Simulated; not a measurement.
# Is this ZnCd3S4 stable against decomposition?

Computed with an electronic-structure code, DFT PBE, scalar-relativistic, plane waves, PAW. Settings: cutoff 420 eV, Γ-centred meshes spaced at most about 0.3 Å⁻¹ (2π included), Gaussian smearing. No spin polarisation.

The zero of energy is the elements' standard structures at the same level; no fitted shifts are applied.

All energies are static (0 K, no zero-point motion). The reference form of S is held partly by dispersion forces, which this level lacks.

The competitors are the elements and 10 reference phases of this chemical system (from databases or known types, among them Cd2S, CdS, CdS2, Zn3Cd, Zn3CdS4, ZnCd3S4, ZnCdS2, ZnS), relaxed at the same level; other known phases may be missing.

The candidate was reached from: Zn and Cd ordered on zinc blende sites.

```xyz
8
Lattice="4.0870 0.0000 0.0000 0.0000 4.0870 0.0000 0.0000 0.0000 11.7078" Properties=species:S:1:pos:R:3 pbc="T T T"
Zn    0.0000    0.0000    0.0000
Cd    2.0435    2.0435    2.7894
Cd    0.0000    0.0000    5.8539
Cd    2.0435    2.0435    8.9184
S     2.0435    0.0000    4.3216
S     0.0000    2.0435    7.3862
S     2.0435    0.0000   10.4557
S     0.0000    2.0435    1.2521
```

Problem. Where does it stand against these competitors?

Solution. Not stable. Its formation energy is -0.686 eV/atom. The lowest competing mixture at this composition is this:

```csv
phase,space group,source,share of atoms,ΔE_f (eV/atom)
CdS,P6_3mc (No. 186),COD,0.7500,-0.660
ZnS,F-43m (No. 216),COD,0.2500,-0.822
```

The mixture lies at -0.701 eV/atom, and the candidate lies 15 meV/atom above it (14 meV/atom from unrounded values). The candidate matches no cell in the subsets of the Crystallography Open Database and the Materials Project at hand. Such a margin is small enough for a metastable phase. Checks: phonons real on a 2×2×1 q mesh, imaginary between its points (to 16i cm⁻¹, which can come from the interpolation).
